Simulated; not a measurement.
# PaAs (rocksalt): equation of state and elastic constants

The task here is to estimate one member of a computed series from the others.

Computed with an electronic-structure code (DFT PBE, scalar-relativistic, plane waves, PAW, unless a step's input says otherwise).

2 further runs of the same task are left out: 2 that didn't finish.

## The starting structure

It takes space group Fm-3m (No. 225, cubic). The conventional cell has a = 5.789 Å, b = 5.789 Å, c = 5.789 Å, α = 90.00°, β = 90.00°, γ = 90.00°. Pa (site symmetry m-3m) is surrounded by 6 As at 2.89 Å. As (site symmetry m-3m) has 6 Pa at 2.89 Å as nearest neighbours.

Coordinates:

```
CELL_PARAMETERS angstrom
0.00000 2.89458 2.89458
2.89458 0.00000 2.89458
2.89458 2.89458 0.00000
ATOMIC_POSITIONS crystal
Pa 0.50000 0.50000 0.50000
As 0.00000 0.00000 0.00000
```

This cell comes from an earlier session at PBE: 24.252 Å³/atom at 0.00 GPa, on a 10×10×10 mesh.

Volume factors to run: 0.980, 1.020, 0.960, 1.040, 1.070, 1.100, 0.945.

Set-up of the first run:

File input.yaml:

```yaml
crystal:
  lattice:
    - [0.0, 2.8751486736, 2.8751486736]
    - [2.8751486736, 0.0, 2.8751486736]
    - [2.8751486736, 2.8751486736, 0.0]
  atoms:
    - { symbol: Pa, position: [0.5, 0.5, 0.5], spin: 0.05 }
    - { symbol: As, position: [0.0, 0.0, 0.0] }
basis:
  ecutwfc: 420
  ecutrho_ratio: 4
kpoints:
  mp_grid: { grid: [10, 10, 10] }
hamiltonian:
  xc: pbe
scf:
  occupations: { method: gaussian, width: 0.05 }
output:
  forces: true
  stress: true
  eigenvalues: true
  populations: true
magnetization:
  spin_polarized: true
```

Command:

```sh
> dft run input.yaml --threads 2 --pin off --max-ram 3072MiB --backend cpu --events-out ev --progress --plain --runs-dir out
```

Steps of the session up to this table: Scaling the volume by 0.980; Scaling the volume by 1.020; At 0.960 of the relaxed volume; Scaling the volume by 1.040; At 1.070 of the relaxed volume; Volume × 1.100; Volume × 0.945.

One table of the session follows, with a row left open; its other results are not shown here.

```
volume (Å³/atom)  energy (meV/atom)  pressure (GPa)
          22.919              29.47            7.48
          23.282              15.12            5.20
          23.767               3.63            2.46
          24.252               0.00            0.00
          24.737               3.40           -2.19
          25.223              13.09           -4.15
          25.950                  ?               ?
          26.678              73.41           -8.85
```

Q: Estimate the row for volume (Å³/atom) = 25.950 from the others.

Worked estimate for «energy (meV/atom)». A straight line through the neighbours (25.223, 13.09) and (26.678, 73.41) gives 13.09 + (73.41 − 13.09) × (25.950 − 25.223) / (26.678 − 25.223) = 43.23; a parabola fitted to 3 rows on both sides gives 37.36.

As computed: energy (meV/atom): 37.93; pressure (GPa): -6.70. In «energy (meV/atom)» the line misses by +5.30 and the parabola by -0.57.

volume (Å³/atom), energy (meV/atom) and a bar:
```
    22.92       29.5 ############
    23.28       15.1 ######
    23.77        3.6 #
    24.25        0.0 
    24.74        3.4 #
    25.22       13.1 #####
    25.95       37.9 ################
    26.68       73.4 ##############################
```

Caveats from the session: Spin–orbit coupling is left out, though the cell holds Pa; in elements this heavy it can shift levels and gaps by tenths of an eV. Warnings in the runs' records: seeded moment not kept, given moment on shells.

Time and hardware: 9 of the runs behind this (inputs of 2 atoms) took 5.2 to 32 s of wall time each (median 5.6 s), on 2 threads of Arm Neoverse V1. Among them: PBE single point (7 runs), 5.2 to 5.9 s each; PBE elastic-constant run, 32 s. This isn't a like-for-like benchmark. The hosts were shared, and the program was a development build.
